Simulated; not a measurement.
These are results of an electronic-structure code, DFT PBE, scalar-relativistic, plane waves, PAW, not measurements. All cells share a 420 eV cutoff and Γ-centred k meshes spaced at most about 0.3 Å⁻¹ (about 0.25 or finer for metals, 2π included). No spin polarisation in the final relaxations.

All energies are static (0 K, no zero-point motion). All come from trial cells, and lower structures may exist.

**Question.** Order these relaxed structures of MgCd3Te4 by energy, lowest first, with the energy over the lowest of them.
A.

Space group P-4m2 (No. 115). a = 4.670 Å, b = 4.670 Å, c = 13.134 Å, α = 90.00°, β = 90.00°, γ = 90.00°
```tsv
atom	site	symmetry	x	y	z
Mg	1a	-4m2	0.0000	0.0000	0.0000
Cd	2f	2mm.	0.5000	0.5000	0.2475
Cd	1d	-4m2	0.0000	0.0000	0.5000
Te	2g	2mm.	0.5000	0.0000	0.1207
Te	2g	2mm.	0.0000	0.5000	0.3738
```

B.

Space group P-3m1 (No. 164). a = 4.322 Å, b = 4.322 Å, c = 14.110 Å, α = 90.00°, β = 90.00°, γ = 120.00°
| atom | site | symmetry | x | y | z |
| --- | --- | --- | --- | --- | --- |
| Mg | 1b | -3m. | 0.0000 | 0.0000 | 0.5000 |
| Cd | 2c | 3m. | 0.0000 | 0.0000 | 0.2535 |
| Cd | 1a | -3m. | 0.0000 | 0.0000 | 0.0000 |
| Te | 2d | 3m. | 0.3333 | 0.6667 | 0.1269 |
| Te | 2d | 3m. | 0.3333 | 0.6667 | 0.6193 |

**Answer.** A (0 meV/atom), B (169 meV/atom). Forms: A Mg and Cd ordered on zinc blende sites, P-4m2; B Mg and Cd ordered on nickel arsenide sites, P-3m1. Counting Te atoms around Cd and Mg (those within 1.25 times the shortest such distance or 1.15 times the sum of covalent radii): A has Mg 4, Cd 4; B has Mg 6, Cd 6.

These runs have no spin–orbit coupling, which can matter for Te. With atoms moved at random, P-4m2 came back. Other cells relaxed within their symmetry can be saddle points. Some candidate types were left out of the draw beforehand, so a known form may be missing.

Of two of the runs behind this (PBE cell relaxation; inputs of 8 atoms), the shorter took 2.3 min of wall time and the longer 4.8 min, on one thread of Intel Xeon Platinum 8375C (Ice Lake). Launch command: `dft run input.yaml --threads 1 --pin off --max-ram 2560MiB --backend cpu --events-out ev --progress --plain --runs-dir out`. The hosts were shared, and the program was a development build.
